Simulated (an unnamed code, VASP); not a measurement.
**CsI: VASP beside the unnamed code**

```
Cs I
1.0
     0.00000    3.92710    3.92710
     3.92710    0.00000    3.92710
     3.92710    3.92710    0.00000
Cs I
1 1
Direct
  0.00000 0.00000 0.00000
  0.50000 0.50000 0.50000
```

The cell comes from a database or a generator and needn't be the stable form of this composition.

Alike in both runs: task single point; functional PBE; k mesh 9 × 9 × 9; occupations fermi-dirac, width 0.05 eV; no spin polarisation.

|  | VASP | unnamed code |
| --- | --- | --- |
| version | VASP 6.6.1 | unnamed code |
| potentials or method | VASP PAW PBE potentials, release 64 (Cs_sv, I), cutoff 520 eV | all-electron LAPW, scalar-relativistic |

```tsv
	VASP	unnamed code	unnamed code less VASP
gap on the k mesh at the Fermi level (eV)	3.86	3.87	+0.009
pressure (GPa)	0.0	0.0	-0.02
```

The unnamed code ran all-electron here, so the differences hold the error of VASP's frozen core and of both bases.

Caveats: spin-orbit coupling is left out, which moves the levels of the heavy elements; an odd mesh through Γ misses points on the zone boundary, where band edges often lie. PBE gaps usually lie below the measured ones, often by a third to a half.

Run times:

|  | VASP | unnamed code |
| --- | --- | --- |
| wall time | not given | 19 s |
| run on | 1 core | 1 thread |
| processor | AMD EPYC 9R45 (Zen 5) | Arm Neoverse V2 |
| launch command | `mpirun -np 1 vasp_std > vasp.out` | `dft run input.yaml --threads 1 --pin off --max-ram 2048MiB --backend cpu --events-out ev --progress --plain --runs-dir out` |

Each run was timed once on a host shared with other jobs, which can slow it. A run may also have computed things that aren't shown. The unnamed code was a development build. These times show the scale of the cost.
